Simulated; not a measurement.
input.yaml

```yaml
crystal:
  lattice:
    - [2.4532688008, 0.0, 0.0]
    - [0.0, 2.4532688008, 0.0]
    - [0.0, 0.0, 3.7296004001]
  atoms:
    - { symbol: Fe, position: [1.0, 1.0, 0.0], spin: 1.537 }
    - { symbol: Fe, position: [0.5, 0.5, 0.5], spin: -1.537 }
hamiltonian:
  xc: pbe
  pseudopotentials:
    kind: paw
    paw:
      Fe: "pseudopotentials/Fe.paw"
basis:
  ecutwfc: 420
  fft_grid_basis: typed
kpoints:
  mp_grid: { grid: [15, 15, 10], shift: [0, 0, 0] }
magnetization:
  spin_polarized: true
scf:
  occupations: { method: fermi_dirac, width: 0.05 }
  lower_state_search: "off"
output:
  stress: true
```

Terminal output

```
Engine: dft, x86_64-unknown-linux-gnu
Pseudopotentials: kind: paw
Pseudopotential: Fe, paw, valence charge 16, recommended cutoff 420 eV (normal) 
Functional definition: PBE
  parameter kappa = 0.804
  parameter beta = 0.06672455060314922
  exchange = pbe_x(kappa = kappa, mu = beta*pi^2/3)
  correlation = pbe_c(beta = beta)
Crystal: 2 atoms, lattice volume = 22.447 Å³
Basis set: ecut = 420 eV, 421 PW (Γ)
Bands: 22, of which v1, the nominal top of the filled ones, is band 16 counted from 1 (15 counted from 0)
Symmetry: 16 space group operations
Space group: P4/mmm (ITA 123), of the structure as read, at distance tolerance 2.8e-5 Å
Magnetic group: BNS 123.350 (UNI 1010), of the structure as read, at distance tolerance 2.8e-5 Å
k-points: 216 of 2250
Non-local potential: Fe, projectors of the file, l = 0: 3, l = 1: 2, l = 2: 3, l = 3: 1
PAW form: soft (Blöchl's): semilocal exchange-correlation on the pseudo side does not see the compensation charge
PAW one-centre angular grid: Fe, 590 points (default); XC on 64 Gauss nodes
Initial density: superposition of atomic densities (chi_scale 0.1, normalization cell)
Starting moments: Σ|m| = 3.074 μB on 2 of 2 sites
Starting magnetic order: antiferromagnet; a translation exchanges its spin sublattices: spin-degenerate at every k-point
Initial wavefunctions: pseudopotential atomic-orbital guess
Functional: x = pbe(κ = 0.804, μ = 0.2195149727645171), c = pbe(β = 0.06672455060314922)
the translation (0.5, 0.5, 0.5) carries every atom to within crystal.symmetry.tolerance of an atom of its element with the starting moment reversed, but both spin channels are solved: the dense FFT box has an odd point count along it
SCF iter   1: F=—  HF=-8960.949371 eV  |F-HF|=—  |Δ(HF+E_count)|=         —  Δρ=5.30e-2 (↑5.30e-2 ↓5.30e-2)  dr2=1.38e0  dr2_m=6.33e-2  M=-0.000 μB ∫|m|=2.852 μB  β_m=1.00  ethr=3.10e-3  ⟨swp⟩=4.6  Hψ=35508  notcnv=0
SCF iter   2: F=—  HF=-8960.792905 eV  |F-HF|=—  |Δ(HF+E_count)|=   1.56e-1  Δρ=2.26e-2 (↑2.26e-2 ↓2.26e-2)  dr2=2.26e-1  dr2_m=2.69e-2  M=0.000 μB ∫|m|=3.026 μB  β_m=1.00  ethr=3.10e-3  ⟨swp⟩=2.1  Hψ=15464  notcnv=0  defer=28
SCF iter   3: F=—  HF=-8960.725775 eV  |F-HF|=—  |Δ(HF+E_count)|=   6.71e-2  Δρ=8.31e-3 (↑8.31e-3 ↓8.25e-3)  dr2=1.36e-2  dr2_m=9.03e-3  M=-0.000 μB ∫|m|=3.127 μB  β_m=1.00  ethr=7.05e-4  ⟨swp⟩=2.4  Hψ=14454  notcnv=0  defer=28
SCF iter   4: F=—  HF=-8960.726436 eV  |F-HF|=—  |Δ(HF+E_count)|=   6.61e-4  Δρ=4.66e-3 (↑3.64e-3 ↓4.66e-3)  dr2=1.72e-3  dr2_m=2.87e-3  M=0.003 μB ∫|m|=3.188 μB  β_m=1.00  ethr=4.25e-5  ⟨swp⟩=2.5  Hψ=20126  notcnv=0  defer=28
SCF iter   5: F=—  HF=-8960.748620 eV  |F-HF|=—  |Δ(HF+E_count)|=   2.22e-2  Δρ=6.66e-3 (↑6.66e-3 ↓2.85e-3)  dr2=1.57e-2  dr2_m=1.89e-3  M=-0.018 μB ∫|m|=3.232 μB  β_m=1.00  ethr=5.38e-6  ⟨swp⟩=2.2  Hψ=14243  notcnv=0  defer=28
SCF iter   6: F=—  HF=-8960.762572 eV  |F-HF|=—  |Δ(HF+E_count)|=   1.40e-2  Δρ=3.57e-3 (↑3.57e-3 ↓2.59e-3)  dr2=1.44e-3  dr2_m=1.37e-3  M=-0.007 μB ∫|m|=3.267 μB  β_m=0.30  ethr=5.38e-6  ⟨swp⟩=1.7  Hψ=12506  notcnv=0  defer=28
Mixer restart at iter 6: flushing history
spin-set hold released at iteration 6 (site moments contracting): the magnetisation degrees of freedom join the quasi-Newton model from the next iteration; the mixer history was flushed
SCF iter   7: F=—  HF=-8960.773954 eV  |F-HF|=—  |Δ(HF+E_count)|=   1.14e-2  Δρ=4.49e-3 (↑2.65e-3 ↓4.49e-3)  dr2=1.82e-3  dr2_m=2.31e-3  M=0.000 μB ∫|m|=3.291 μB  β_m=0.65  ethr=4.50e-6  ⟨swp⟩=2.0  Hψ=12693  notcnv=0  defer=27
SCF iter   8: F=—  HF=-8960.833610 eV  |F-HF|=—  |Δ(HF+E_count)|=   5.97e-2  Δρ=3.53e-2 (↑3.53e-2 ↓3.15e-2)  dr2=1.06e0  dr2_m=1.40e-2  M=-0.156 μB ∫|m|=3.324 μB  β_m=0.10  ethr=4.50e-6  ⟨swp⟩=2.4  Hψ=19572  notcnv=0  defer=25  recentre
SCF iter   9: F=—  HF=-8960.781558 eV  |F-HF|=—  |Δ(HF+E_count)|=   5.21e-2  Δρ=4.55e-3 (↑3.17e-3 ↓4.55e-3)  dr2=1.06e-3  dr2_m=2.84e-3  M=-0.001 μB ∫|m|=3.321 μB  β_m=0.18  ethr=4.50e-6  ⟨swp⟩=2.1  Hψ=22007  notcnv=0  defer=15
SCF iter  10: F=—  HF=-8960.788771 eV  |F-HF|=—  |Δ(HF+E_count)|=   7.21e-3  Δρ=3.46e-3 (↑3.26e-3 ↓3.46e-3)  dr2=7.72e-5  dr2_m=2.30e-3  M=-0.003 μB ∫|m|=3.391 μB  β_m=0.32  ethr=3.32e-6  ⟨swp⟩=2.0  Hψ=18647  notcnv=0  defer=14
SCF iter  11: F=—  HF=-8960.789797 eV  |F-HF|=—  |Δ(HF+E_count)|=   1.03e-3  Δρ=6.58e-4 (↑6.58e-4 ↓5.80e-4)  dr2=2.02e-5  dr2_m=7.14e-5  M=-0.001 μB ∫|m|=3.481 μB  β_m=0.52  ethr=2.41e-7  ⟨swp⟩=2.2  Hψ=17916  notcnv=0  defer=13
SCF iter  12: F=—  HF=-8960.789878 eV  |F-HF|=—  |Δ(HF+E_count)|=   8.14e-5  Δρ=2.84e-4 (↑2.84e-4 ↓2.83e-4)  dr2=1.19e-6  dr2_m=1.58e-5  M=-0.001 μB ∫|m|=3.474 μB  β_m=0.76  ethr=6.32e-8  ⟨swp⟩=2.4  Hψ=14906  notcnv=0  defer=13
SCF iter  13: F=—  HF=-8960.789909 eV  |F-HF|=—  |Δ(HF+E_count)|=   3.08e-5  Δρ=9.19e-5 (↑9.19e-5 ↓8.92e-5)  dr2=5.19e-6  dr2_m=5.17e-7  M=-0.001 μB ∫|m|=3.475 μB  β_m=0.77  ethr=3.73e-9  ⟨swp⟩=2.0  Hψ=16745  notcnv=0  defer=13
SCF iter  14: F=—  HF=-8960.789909 eV  |F-HF|=—  |Δ(HF+E_count)|=   2.81e-8  Δρ=3.89e-5 (↑3.47e-5 ↓3.89e-5)  dr2=6.24e-7  dr2_m=1.27e-7  M=-0.001 μB ∫|m|=3.475 μB  β_m=0.88  ethr=3.73e-9  ⟨swp⟩=2.3  Hψ=13816  notcnv=0  defer=13
SCF iter  15: F=—  HF=-8960.789909 eV  |F-HF|=—  |Δ(HF+E_count)|=   4.55e-8  Δρ=2.97e-5 (↑2.52e-5 ↓2.97e-5)  dr2=5.13e-7  dr2_m=6.41e-8  M=-0.000 μB ∫|m|=3.475 μB  β_m=0.94  ethr=1.95e-9  ⟨swp⟩=1.0  Hψ=9491  notcnv=0  defer=13
SCF iter  16: F=-8960.789909 eV  HF=-8960.789909 eV  |F-HF|=6.38e-8  |Δ(HF+E_count)|=   1.36e-8  Δρ=1.36e-5 (↑1.18e-5 ↓1.36e-5)  dr2=6.34e-8  dr2_m=1.02e-8  M=-0.000 μB ∫|m|=3.475 μB  ethr=3.13e-10  ⟨swp⟩=2.6  Hψ=29210  notcnv=0
SCF 1 converged in 16 iterations: F = -8960.789909 eV  dr2 = 6.34e-8
SCF converged after 16 iterations
Magnetization: -0.0003 μB (15.9999 up, 16.0001 down)
Absolute magnetization: 3.4752 μB (∫|ρ↑−ρ↓|, with the PAW one-centre terms)
Spin contamination: 1.3105 ħ² per cell (⟨S²⟩ above its minimum at these occupations)
Per-site moments (μB) at R_I (Å): [(1.6743459571754313, 1.01197338033), (-1.6746233054225945, 1.01197338033)]
Free energy (F): -8960.789909 eV
Harris-Foulkes:  -8960.789909 eV  (|F-HF|=6.38e-8)
Internal energy: -8960.769996 eV  (E = F + TS)
E sigma→0 (E₀):  -8960.779952 eV
Entropy (-TS):   -0.019913 eV (-9.957 meV/atom)
Fermi energy:    19.057713 eV
--- Per-component energies (eV) ---
  E_band       = -419.510623
  E_kinetic    = 702.166216
  E_local      = -4092.490392  (includes V_loc(G=0)·N_el)
  E_nonlocal   = 432.329740
  E_hartree    = 1718.234898
  E_xc         = -236.529642
  E_vxc        = -304.636543  (∫ρ·V_xc dr)
  E_paw        = -2729.610792  (= ΣΔE_a)
  E_vpaw       = -593.353093  (= ΣTr[D̂ρ^β])
  E_aug_tail   = 0.001570  (compensation charges beyond the density's cutoff)
  E_ewald      = -4754.871594
  E_smearing   = -0.019913  (= −TS)
  E_closure    = 0.000000  (closes the sum)
  Σ components = -8960.789909   (vs F -8960.789909, Δ=0.00e0)
--- Stress (GPa, compression-positive) ---
       -7.866940       0.000000       0.000000
        0.000000      -7.866940       0.000000
        0.000000       0.000000      -5.697586
  P = ⅓ Tr σ = -7.1438 GPa (-71.438 kbar)
```

Command:

```sh
dft run input.yaml --threads 1 --pin off --max-ram 3584MiB --backend cpu --events-out ev --progress --plain --runs-dir out
```

On 1 thread of Intel(R) Xeon(R) Platinum 8259CL CPU @ 2.50GHz (Skylake/Cascade Lake) (shared host) this took about 42 s of wall time and 34 s of CPU time.
